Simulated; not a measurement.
# From the elastic tensor of CdCl2 to moduli and sound speeds

Theory: DFT PBE, scalar-relativistic, plane waves, PAW. Settings: 420 eV plane-wave cutoff, Γ-centred 4×4×4 mesh, fixed occupations. No spin polarisation.

The structure is trigonal, space group P3_221 (No. 154). Conventional cell: a = 6.649 Å, b = 6.649 Å, c = 7.902 Å, α = 90.00°, β = 90.00°, γ = 120.00°. Cd (site symmetry 2) has 4 Cl at 2.50 to 2.52 Å as nearest neighbours. Cl (site symmetry 1) is surrounded by 2 Cd at 2.50 to 2.52 Å.

The cell was found from a structure generator's guess, not taken from experiment.

Relaxed-ion constants (GPa, on the Cartesian axes of the calculation):
C11 = 5.9, C12 = 2.9, C13 = 3.2, C14 = -0.7, C22 = 5.9, C23 = 3.2, C24 = 0.7, C33 = 15.7, C44 = 3.0, C55 = 3.0, C56 = -0.7, C66 = 1.5 GPa; the others vanish.

Density 3.018 g/cm³; 9 atoms in 302.58 Å³.

With S = C⁻¹: B_V = (C11+C22+C33+2(C12+C13+C23))/9, G_V = (C11+C22+C33−C12−C13−C23+3(C44+C55+C66))/15, 1/B_R = S11+S22+S33+2(S12+S13+S23), 15/G_R = 4(S11+S22+S33−S12−S13−S23)+3(S44+S55+S66); Hill is their mean. Then v_l = √((B+4G/3)/ρ), v_t = √(G/ρ), v_m = [(2/v_t³+1/v_l³)/3]^(−1/3) and Θ = (ħ/k_B)·v_m·(6π²n/V)^(1/3) for n atoms in the volume V; E = 9BG/(3B+G), ν = (3B−2G)/(2(3B+G)) and A^U = 5G_V/G_R + B_V/B_R − 6.

```json
{"Bulk modulus, Voigt / Reuss / Hill": "5.2 / 4.3 / 4.7 GPa", "Shear modulus, Voigt / Reuss / Hill": "2.7 / 2.0 / 2.3 GPa", "Young's modulus": "6 GPa", "Poisson ratio": "0.289", "Pugh ratio B/G": "2.03 (over 1.75, the rule of thumb for ductile)", "Universal anisotropy index": "2.04", "Longitudinal and transverse sound speeds": "1612 and 879 m/s", "Debye temperature from the mean sound speed": "90 K"}
```

Timing: the PBE elastic-constant run behind this (9 atoms in its input) needed 26 min (wall time) on 4 threads of Arm Neoverse V2, with a peak memory of 1.2 GiB. Launch command: `dft run input.yaml --threads 4 --pin off --max-ram 8192MiB --backend cpu --events-out ev --progress --plain --runs-dir out`. The host was shared, so the time is rough. The program was a development build.
